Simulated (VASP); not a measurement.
# Si8H3 in VASP: settings compared

Aim: see how the results for Si8H3 move with the level of theory and the settings. Levels: PBE+D3(BJ), PBE, RPBE. Tasks: relaxation of the atoms, single point.

Program: VASP 6.6.1. These are calculated values, not measurements. Logs are shortened: lines on timing, memory, paths and dates and some standing lists are left out, and cuts for length are marked.

## 1. The structure

The cell holds a slab with vacuum, 66 atoms: a = 10.862 Å, b = 10.862 Å, c = 23.428 Å, α = 90.00°, β = 90.00°, γ = 90.00°.

The cell was built by a generator and needn't be a form met in nature.

## 2. Relaxation of the atoms, PBE+D3(BJ)

INCAR reads:

```
SYSTEM = Si8H3
PREC = Accurate ; ENCUT = 400
EDIFF = 1E-7 ; ISMEAR = 0
SIGMA = 0.05 ; LREAL = Auto
LASPH = .TRUE. ; NELM = 100
ALGO = Normal ; ISIF = 2
LWAVE = .FALSE. ; LCHARG = .FALSE.
GGA = PE ; IVDW = 12
IBRION = 2 ; NSW = 120
EDIFFG = -0.03 ; ISYM = 0
LUSENCCL = .FALSE.
```

KPOINTS reads:

```
regular mesh
0
G
  1 1 1
  0 0 0
```

POSCAR reads:

```
Si8H3
1.0
    7.6805938572      7.6805938572      0.0000000000
   -7.6805938572      7.6805938572      0.0000000000
    0.0000000000      0.0000000000     23.4276500000
Si H
48 18
Selective dynamics
Direct
    0.7005149941      0.2994850059      0.4169282877  T T T
    0.7994850059      0.7005149941      0.4169282877  T T T
    0.0494850059      0.9505149941      0.4310142076  T T T
    0.2994850059      0.2005149941      0.4169282877  T T T
    0.9505149941      0.5494850059      0.4451001274  T T T
    0.2005149941      0.7994850059      0.4310142076  T T T
    0.4505149941      0.0494850059      0.4451001274  T T T
    0.5494850059      0.4505149941      0.4451001274  T T T
    0.8750000000      0.3750000000      0.3773276449  T T T
    0.8750000000      0.8750000000      0.3773276449  T T T
    0.1250000000      0.1250000000      0.3773276449  T T T
    0.3750000000      0.3750000000      0.3773276449  T T T
    0.1250000000      0.6250000000      0.3773276449  T T T
    0.3750000000      0.8750000000      0.3773276449  T T T
    0.6250000000      0.1250000000      0.3773276449  T T T
    0.6250000000      0.6250000000      0.3773276449  T T T
    0.0000000000      0.2500000000      0.3193726217  T T T
    0.0000000000      0.7500000000      0.3193726217  T T T
    0.2500000000      0.0000000000      0.3193726217  T T T
    0.5000000000      0.2500000000      0.3193726217  T T T
    0.2500000000      0.5000000000      0.3193726217  T T T
    0.5000000000      0.7500000000      0.3193726217  T T T
    0.7500000000      0.0000000000      0.3193726217  T T T
    0.7500000000      0.5000000000      0.3193726217  T T T
    0.8750000000      0.1250000000      0.2614175984  T T T
    0.8750000000      0.6250000000      0.2614175984  T T T
    0.1250000000      0.8750000000      0.2614175984  T T T
    0.3750000000      0.1250000000      0.2614175984  T T T
    0.1250000000      0.3750000000      0.2614175984  T T T
    0.3750000000      0.6250000000      0.2614175984  T T T
    0.6250000000      0.8750000000      0.2614175984  T T T
    0.6250000000      0.3750000000      0.2614175984  T T T
    0.7500000000      0.2500000000      0.2034625752  T T T
    0.7500000000      0.7500000000      0.2034625752  T T T
    0.0000000000      0.0000000000      0.2034625752  T T T
    0.2500000000      0.2500000000      0.2034625752  T T T
    0.0000000000      0.5000000000      0.2034625752  T T T
    0.2500000000      0.7500000000      0.2034625752  T T T
    0.5000000000      0.0000000000      0.2034625752  T T T
    0.5000000000      0.5000000000      0.2034625752  T T T
    0.8750000000      0.3750000000      0.1455075520  F F F
    0.8750000000      0.8750000000      0.1455075520  F F F
    0.1250000000      0.1250000000      0.1455075520  F F F
    0.3750000000      0.3750000000      0.1455075520  F F F
    0.1250000000      0.6250000000      0.1455075520  F F F
    0.3750000000      0.8750000000      0.1455075520  F F F
    0.6250000000      0.1250000000      0.1455075520  F F F
    0.6250000000      0.6250000000      0.1455075520  F F F
    0.9516281893      0.2983718107      0.1067115140  F F F
    0.7983718107      0.4516281893      0.1067115140  F F F
    0.9516281893      0.7983718107      0.1067115140  F F F
    0.7983718107      0.9516281893      0.1067115140  F F F
    0.2016281893      0.0483718107      0.1067115140  F F F
    0.0483718107      0.2016281893      0.1067115140  F F F
    0.4516281893      0.2983718107      0.1067115140  F F F
    0.2983718107      0.4516281893      0.1067115140  F F F
    0.2016281893      0.5483718107      0.1067115140  F F F
    0.0483718107      0.7016281893      0.1067115140  F F F
    0.4516281893      0.7983718107      0.1067115140  F F F
    0.2983718107      0.9516281893      0.1067115140  F F F
    0.7016281893      0.0483718107      0.1067115140  F F F
    0.5483718107      0.2016281893      0.1067115140  F F F
    0.7016281893      0.5483718107      0.1067115140  F F F
    0.5483718107      0.7016281893      0.1067115140  F F F
    0.2327710318      0.7672289682      0.4878166351  T T T
    0.2672289682      0.2327710318      0.4737307153  T T T
```

Potentials or basis: VASP PAW PBE potentials, release 64 (Si, H).

The run is started by

```console
> cat potpaw_PBE.64/Si/POTCAR potpaw_PBE.64/H/POTCAR > POTCAR
> mpirun -np 1 vasp_gam > vasp.out
```

OUTCAR:

```text
SYSTEM = Si8H3
   PREC = Accurate
   ENCUT = 400
   EDIFF = 1E-7
   ISMEAR = 0
   LREAL = Auto
   LASPH = .TRUE.
   NELM = 100
   ISIF = 2
   GGA = PE
   IVDW = 12
   IBRION = 2
   NSW = 120
   EDIFFG = -0.03
   ISYM = 0
 IVDW          = 12

 ion  position               nearest neighbor table
   1  0.701  0.299  0.417-   9 2.26  15 2.26   8 2.41
   2  0.799  0.701  0.417-  10 2.26  16 2.26   5 2.41
   3  0.049  0.951  0.431-   6 2.32  10 2.42  11 2.42
   4  0.299  0.201  0.417-  66 1.42  12 2.26  11 2.26   7 2.41
   5  0.951  0.549  0.445-   2 2.41   9 2.60  13 2.60
   6  0.201  0.799  0.431-  65 1.42   3 2.32  14 2.42  13 2.42
   7  0.451  0.049  0.445-   4 2.41  14 2.60  15 2.60
   8  0.549  0.451  0.445-   1 2.41  12 2.60  16 2.60
   9  0.875  0.375  0.377-   1 2.26  17 2.35  24 2.35   5 2.60
  10  0.875  0.875  0.377-   2 2.26  18 2.35  23 2.35   3 2.42
  11  0.125  0.125  0.377-   4 2.26  17 2.35  19 2.35   3 2.42
  12  0.375  0.375  0.377-   4 2.26  20 2.35  21 2.35   8 2.60
  13  0.125  0.625  0.377-  18 2.35  21 2.35   6 2.42   5 2.60
  14  0.375  0.875  0.377-  19 2.35  22 2.35   6 2.42   7 2.60
[... 35 lines left out ...]
  50  0.798  0.452  0.107-  41 1.49
  51  0.952  0.798  0.107-  42 1.49
  52  0.798  0.952  0.107-  42 1.49
  53  0.202  0.048  0.107-  43 1.49
  54  0.048  0.202  0.107-  43 1.49
[... 10 lines left out ...]
  65  0.233  0.767  0.488-   6 1.42
  66  0.267  0.233  0.474-   4 1.42

IMPORTANT INFORMATION: All symmetrisations will be switched off!
NOSYMM: (Re-)initialisation of all symmetry stuff for point group C_1.

----------------------------------------------------------------------------------------

                                     Primitive cell

  volume of cell :    2764.0655

  direct lattice vectors                    reciprocal lattice vectors
     7.680593857  7.680593857  0.000000000     0.065099133  0.065099133 -0.000000000
    -7.680593857  7.680593857  0.000000000    -0.065099133  0.065099133  0.000000000
     0.000000000  0.000000000 23.427650000     0.000000000 -0.000000000  0.042684606

  length of vectors
    10.862000000 10.862000000 23.427650000     0.092064077  0.092064077  0.042684606

  position of ions in fractional coordinates (direct lattice)
     0.700514994  0.299485006  0.416928288
     0.799485006  0.700514994  0.416928288
     0.049485006  0.950514994  0.431014208
     0.299485006  0.200514994  0.416928288
     0.950514994  0.549485006  0.445100127
     0.200514994  0.799485006  0.431014208
[... 58 lines left out ...]
     0.232771032  0.767228968  0.487816635
     0.267228968  0.232771032  0.473730715

  ion indices of the primitive-cell ions
   primitive index   ion index
                 1           1
                 2           2
                 3           3
                 4           4
                 5           5
                 6           6
[... 58 lines left out ...]
                65          65
                66          66

----------------------------------------------------------------------------------------

 KPOINTS: regular mesh

Automatic generation of k-mesh.
 Grid dimensions read from file:
 generate k-points for:    1    1    1

 Generating k-lattice:

  Cartesian coordinates                     Fractional coordinates (reciprocal lattice)
     0.065099133  0.065099133 -0.000000000     1.000000000  0.000000000  0.000000000
    -0.065099133  0.065099133  0.000000000     0.000000000  1.000000000  0.000000000
     0.000000000 -0.000000000  0.042684606     0.000000000  0.000000000  1.000000000

  Length of vectors
     0.092064077  0.092064077  0.042684606

  Shift w.r.t. Gamma in fractional coordinates (k-lattice)
     0.000000000  0.000000000  0.000000000

 Subroutine IBZKPT returns following result:
 ===========================================

 Found      1 irreducible k-points:

 Following reciprocal coordinates:
            Coordinates               Weight
  0.000000  0.000000  0.000000      1.000000
[... 37 lines left out ...]
  Thomas-Fermi vector in A             =   1.775565
   LORBIT       =      0    0 simple, 1 ext, 2 COOP (PROOUT), +10 PAW based schemes
   GGA     = PE    functional components
   LHFCALC =     F    Hartree Fock is set to
   AEXX    =    0.0000 exact exchange contribution
   IVDW    =    12    specifies the selected vdW correction
   LEPSILON=     F    determine dielectric tensor
   LRPA    =     F    only Hartree local field effects (RPA)
 conjugate gradient relaxation of ions
 non-spin polarized calculation
 Gauss-broadening in eV      SIGMA  =   0.05
  energy-cutoff  :      400.00
  volume of cell :     2764.07
 maximum number of plane-waves:     25105
 NGX is ok and might be reduce to    70
   NGX = 35   NGY = 35   NGZ = 77

--------------------------------------- Ionic step        1  -------------------------------------------

 number of electron     209.9999946 magnetization

 Free energy of the ion-electron system (eV)
  ---------------------------------------------------
  ext. energy  EPLUGINS =         0.00000000
  ---------------------------------------------------
  free energy    TOTEN  =      -305.43121414 eV

  energy without entropy =     -305.38693165  energy(sigma->0) =     -305.40907289

------------------------ aborting loop because EDIFF is reached ----------------------------------------

 Edisp (eV)  -12.58422

 E8    (eV) :    -5.2492

  FORCE on cell =-STRESS in cart. coord.  units (eV):
  Direction    XX          YY          ZZ          XY          YZ          ZX
  --------------------------------------------------------------------------------------
  -------------------------------------------------------------------------------------
  Total      19.83334     0.56401    -7.34492    -0.15966    -0.13352     1.34459
  in kB      11.49630     0.32692    -4.25745    -0.09255    -0.07739     0.77938
  external pressure =        2.52 kB  Pullay stress =        0.00 kB
[... 289 lines left out ...]
  FREE ENERGIE OF THE ION-ELECTRON SYSTEM (eV)
  ---------------------------------------------------
  free  energy   TOTEN  =      -319.2823643920 eV

  energy  without entropy=     -319.2491646244  energy(sigma->0) =     -319.26576451

[... ionic steps 4 to 37 ...]

--------------------------------------- Ionic step       38  -------------------------------------------

 number of electron     209.9999964 magnetization

------------------------ aborting loop because EDIFF is reached ----------------------------------------

 Edisp (eV)  -12.59745

 E8    (eV) :    -5.2576
[... 197 lines left out ...]
  energy  without entropy=     -320.5054502771  energy(sigma->0) =     -320.50545028

--------------------------------------- Ionic step       40  -------------------------------------------

 number of electron     209.9999964 magnetization

 Free energy of the ion-electron system (eV)
  ---------------------------------------------------
  ext. energy  EPLUGINS =         0.00000000
  ---------------------------------------------------
  free energy    TOTEN  =      -307.90737163 eV

  energy without entropy =     -307.90737163  energy(sigma->0) =     -307.90737163

 E-fermi :  -0.8219     XC(G=0):  -4.1071

 val. band max:       -1.0743835123   @ k =   0.0000   0.0000   0.0000
 cond. band min:      -0.5887207053   @ k =   0.0000   0.0000   0.0000
 fundamental gap:      0.4856628070
 Fermi energy:        -0.8219400704

 k-point     1 :       0.0000    0.0000    0.0000
  band No.  band energies     occupation
      1     -12.7323      2.00000
      2     -11.9216      2.00000
      3     -11.8844      2.00000
      4     -11.7339      2.00000
      5     -11.4527      2.00000
      6     -11.4179      2.00000
[... 109 lines left out ...]
    116       0.9631      0.00000
    117       0.9846      0.00000
 [bands above 117 left out]

------------------------ aborting loop because EDIFF is reached ----------------------------------------

 Edisp (eV)  -12.59863

 E8    (eV) :    -5.2582

  FORCE on cell =-STRESS in cart. coord.  units (eV):
  Direction    XX          YY          ZZ          XY          YZ          ZX
  --------------------------------------------------------------------------------------
  -------------------------------------------------------------------------------------
  Total      17.91791     8.29256    -1.83827    -0.03943    -0.04486     0.43752
  in kB      10.38603     4.80674    -1.06554    -0.02285    -0.02601     0.25361
  external pressure =        4.71 kB  Pullay stress =        0.00 kB
[... 81 lines left out ...]
  FREE ENERGIE OF THE ION-ELECTRON SYSTEM (eV)
  ---------------------------------------------------
  free  energy   TOTEN  =      -320.5059970279 eV

  energy  without entropy=     -320.5059970279  energy(sigma->0) =     -320.50599703

 reached required accuracy - stopping structural energy minimisation
```

Wall time 44 min (1 × NVIDIA H100 80GB with 1 thread of AMD EPYC 7R13 (Zen 3), shared host); peak memory 2 GiB.

What came out:

* Free energy: -320.5060 eV
* Energy gained by relaxing: 37.7 meV/atom
* Ionic steps: 40
* Band gap on the k mesh: 0.49 eV, direct
* Dispersion energy per atom: -0.191 eV

The path:
```csv
step,energy change (eV),largest force (eV/Å),pressure (GPa)
1,0.0000,2.2360,0.25
2,-1.1675,1.3511,0.11
3,-1.2669,2.1954,0.10
4,-1.8032,0.8250,0.19
5,-1.8060,0.8523,0.20
6,-2.0117,0.5871,0.23
7,-2.0425,1.1941,0.26
8,-2.1593,0.6395,0.29
9,-2.1630,0.7878,0.29
10,-2.2533,0.4386,0.33
11,-2.2786,0.3663,0.36
12,-2.3248,0.4388,0.37
13,-2.3280,0.6667,0.37
14,-2.3628,0.3508,0.37
15,-2.3646,0.3569,0.37
16,-2.3996,0.3641,0.37
17,-2.4127,0.3763,0.38
18,-2.4388,0.4161,0.39
19,-2.4394,0.5154,0.39
20,-2.4573,0.3631,0.40
21,-2.4573,0.3634,0.40
22,-2.4709,0.3432,0.41
23,-2.4726,0.3406,0.42
24,-2.4783,0.3341,0.43
25,-2.4783,0.3341,0.43
26,-2.4815,0.3303,0.43
27,-2.4815,0.3304,0.43
28,-2.4839,0.3229,0.44
29,-2.4840,0.3215,0.44
30,-2.4856,0.3197,0.45
31,-2.4857,0.3193,0.45
32,-2.4870,0.3197,0.46
33,-2.4870,0.3197,0.46
34,-2.4882,0.3238,0.46
35,-2.4884,0.3259,0.46
36,-2.4893,0.3300,0.46
37,-2.4893,0.3316,0.46
38,-2.4900,0.3333,0.47
39,-2.4900,0.3337,0.47
40,-2.4906,0.3346,0.47
```

Final structure:
```
Si H
1.0
     7.68059    7.68059    0.00000
    -7.68059    7.68059    0.00000
     0.00000    0.00000   23.42765
Si H
48 18
Direct
  0.69578 0.30118 0.40715
  0.81724 0.68084 0.41012
  0.05972 0.94437 0.40855
  0.30530 0.19461 0.43065
  0.96517 0.53784 0.43984
  0.21106 0.79010 0.42519
  0.46027 0.03375 0.44454
  0.54881 0.44827 0.42312
  0.87893 0.38996 0.37672
  0.87657 0.87223 0.37389
  0.13660 0.12736 0.37490
  0.37775 0.36551 0.37738
  0.11366 0.62618 0.37749
  0.37442 0.89047 0.37849
  0.60512 0.11833 0.37909
  0.62519 0.61846 0.37565
  0.00032 0.25242 0.32263
  0.00526 0.74812 0.31218
  0.25181 0.99761 0.31323
  0.49886 0.24966 0.31484
  0.24874 0.49914 0.32470
  0.49741 0.75434 0.32400
  0.74388 0.00291 0.32249
  0.75104 0.49955 0.31307
  0.87314 0.12654 0.26433
  0.87624 0.62549 0.25692
  0.12557 0.87684 0.25650
  0.37524 0.12472 0.25727
  0.12615 0.37545 0.26335
  0.37394 0.62577 0.26517
  0.62438 0.87397 0.26321
  0.62216 0.37543 0.25830
  0.75015 0.24976 0.20293
  0.74840 0.75171 0.20233
  0.99668 0.00333 0.20277
  0.24868 0.25158 0.20243
  0.00262 0.49812 0.20219
  0.25198 0.74810 0.20263
  0.50147 0.99770 0.20218
  0.49679 0.50296 0.20314
  0.87500 0.37500 0.14551
  0.87500 0.87500 0.14551
  0.12500 0.12500 0.14551
  0.37500 0.37500 0.14551
  0.12500 0.62500 0.14551
  0.37500 0.87500 0.14551
  0.62500 0.12500 0.14551
  0.62500 0.62500 0.14551
  0.95163 0.29837 0.10671
  0.79837 0.45163 0.10671
  0.95163 0.79837 0.10671
  0.79837 0.95163 0.10671
  0.20163 0.04837 0.10671
  0.04837 0.20163 0.10671
  0.45163 0.29837 0.10671
  0.29837 0.45163 0.10671
  0.20163 0.54837 0.10671
  0.04837 0.70163 0.10671
  0.45163 0.79837 0.10671
  0.29837 0.95163 0.10671
  0.70163 0.04837 0.10671
  0.54837 0.20163 0.10671
  0.70163 0.54837 0.10671
  0.54837 0.70163 0.10671
  0.22836 0.77108 0.48806
  0.25516 0.23691 0.48725
```

PBE gaps usually lie below the measured ones, often by a third to a half.

[end of part 1 of 2]
